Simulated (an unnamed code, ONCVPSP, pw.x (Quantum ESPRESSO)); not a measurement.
## Equation-of-state test of one ONCV potential (W (Z = 74))

- Element: tungsten
- Generator: ONCVPSP 4.0.1.1 (patched build)
- Type: optimised norm-conserving Vanderbilt (ONCV)
- Functional: PBE
- Relativity: scalar-relativistic
- Frozen core: [Kr] 4d10 4f14
- Valence charge: 14
- Reference configuration: 5s2 5p6 5d4 6s2
- Partial waves: 5s+6s: rc 1.85 bohr, ncon 3, nbas 7, qcut 7.6 1/bohr, 2 projectors; 5p: rc 1.80 bohr, ncon 3, nbas 6, qcut 9.7 1/bohr, 2 projectors, debl 1.4 Ha; 5d: rc 2.80 bohr, ncon 4, nbas 9, qcut 6.7 1/bohr, 1 projector
- Local potential: polynomial inside 1.20 bohr (lpopt 2, dvloc0 0 Ha)
- Core correction: none

In the p channel the program set the typed energies aside and used -1.588, 0.250 Ha.

Atomic tests: cutoffs needed: 22 Ha and 28 Ha (the cutoffs (Ha) at which the residual kinetic energy of the hardest occupied pseudo-wave falls to 1 and 0.1 mHa per electron); ghost test: no bound ghost flagged; no localised positive-energy state flagged; largest excitation error: -4.7 meV (all-electron minus pseudo) for 5s2 5p6 5d3 6s0, out of 4 test configurations.

Crystal test: bcc W in pw.x 7.5, no spin, 14³ k-points, Fermi–Dirac smearing 0.01 Ry, cutoffs 65/260 Ry. The reference is all-electron LAPW (unnamed code) with the same functional, mesh and smearing; V0 and B0 come from Birch–Murnaghan fits to the pressures at five volumes. Errors are pseudo minus all-electron; Δ is the rms difference of the E(V) curves that follow from these fits, minima aligned, over ±6 % about the mean V0. Mesh and smearing are coarse, so the numbers serve the comparison and aren't converged zero-temperature values; the lattice is a test structure that the element need not adopt.

All-electron: a0 = 3.184 Å (V0 = 16.15 Å³/atom), B0 = 300.6 GPa.

Q: How far does the potential miss the all-electron equation of state?

A: mean pressure error (GPa): -2.90; a0 (Å): 3.174; a0 error (%): -0.32; B0 error (%): -0.1; Δ (meV/atom): 10.3. The largest radius (2.80 bohr) exceeds half the bond length (2.60 bohr), so the spheres overlap, which is one possible source of error among others.

| V (Å³/atom) | P all-electron (GPa) | P pseudo (GPa) |
| --- | --- | --- |
| 15.323 | 17.51 | 13.96 |
| 15.727 | 8.35 | 5.17 |
| 16.130 | 0.30 | -2.56 |
| 16.533 | -6.79 | -9.37 |
| 16.936 | -13.02 | -15.35 |

Q: At the middle volume, how do free energy and pressure move when the wave cutoff is lowered (ecutrho kept at four times it)?

A:

```csv
cutoff (Ry),shift of F (meV/atom),shift of P (GPa)
29,+1776.7,-35.22
39,+475.8,-19.00
52,+40.1,-2.98
```

Input at the middle volume:

```
&control
  calculation='scf', prefix='x', pseudo_dir='./', outdir='./tmp', tstress=.true., disk_io='none'
/
&system
  ibrav=0, nat=1, ntyp=1, ecutwfc=65, ecutrho=260, nbnd=15,
  occupations='smearing', smearing='fd', degauss=0.01
/
&electrons
  conv_thr=1e-09, mixing_beta=0.4, electron_maxstep=70
/
ATOMIC_SPECIES
W 1.0 W.UPF
CELL_PARAMETERS angstrom
  -1.59168867 1.59168867 1.59168867
  1.59168867 -1.59168867 1.59168867
  1.59168867 1.59168867 -1.59168867
ATOMIC_POSITIONS crystal
W 0.0000 0.0000 0.0000
K_POINTS automatic
14 14 14 0 0 0
```

```bash
pw.x < W.scf.in > W.scf.out
```

Lines of the output:

```
Message from routine setup:
     using ibrav=0 with symmetry is DISCOURAGED, use correct ibrav instead
     lattice parameter (alat)  =       5.2098  a.u.
     unit-cell volume          =     108.8506 (a.u.)^3
     number of electrons       =        14.00
     number of Kohn-Sham states=           15
     kinetic-energy cutoff     =      65.0000  Ry
     charge density cutoff     =     260.0000  Ry
     scf convergence threshold =      1.0E-09
     Exchange-correlation= PBE
     number of k points=   104  Fermi-Dirac smearing, width (Ry)=  0.0100
     iteration #  1     ecut=    65.00 Ry     beta= 0.40
     total energy              =    -136.79704027 Ry
     estimated scf accuracy    <       0.03876184 Ry
     iteration #  2     ecut=    65.00 Ry     beta= 0.40
     total energy              =    -136.79748386 Ry
     estimated scf accuracy    <       0.00644327 Ry
     iteration #  3     ecut=    65.00 Ry     beta= 0.40
     total energy              =    -136.79828770 Ry
     estimated scf accuracy    <       0.00039174 Ry
     iteration #  4     ecut=    65.00 Ry     beta= 0.40
     total energy              =    -136.79830502 Ry
     estimated scf accuracy    <       0.00000580 Ry
     iteration #  5     ecut=    65.00 Ry     beta= 0.40
     total energy              =    -136.79830660 Ry
     estimated scf accuracy    <       0.00000018 Ry
     iteration #  6     ecut=    65.00 Ry     beta= 0.40
     total energy              =    -136.79830663 Ry
     estimated scf accuracy    <          4.0E-09 Ry
     iteration #  7     ecut=    65.00 Ry     beta= 0.40
     total energy              =    -136.79830663 Ry
     estimated scf accuracy    <          2.2E-09 Ry
     iteration #  8     ecut=    65.00 Ry     beta= 0.40
     the Fermi energy is    22.0883 ev
!    total energy              =    -136.79830663 Ry
     estimated scf accuracy    <          2.7E-12 Ry
     smearing contrib. (-TS)   =      -0.00244135 Ry
     The total energy is F=E-TS. E is the sum of the following terms:
     one-electron contribution =     -19.28800558 Ry
     hartree contribution      =      16.32394660 Ry
     xc contribution           =     -15.26066521 Ry
     ewald contribution        =    -118.57114109 Ry
     convergence has been achieved in   8 iterations
          total   stress  (Ry/bohr**3)                   (kbar)     P=      -25.61
     Message from routine punch:
     Nothing written, as per user request (disk_io='none')
```

The run at the middle volume (104 k-points, 8 iterations) took about 17 s on one core of a shared host (Intel(R) Xeon(R) Platinum 8488C, 96 threads, 372 GiB, load 38).
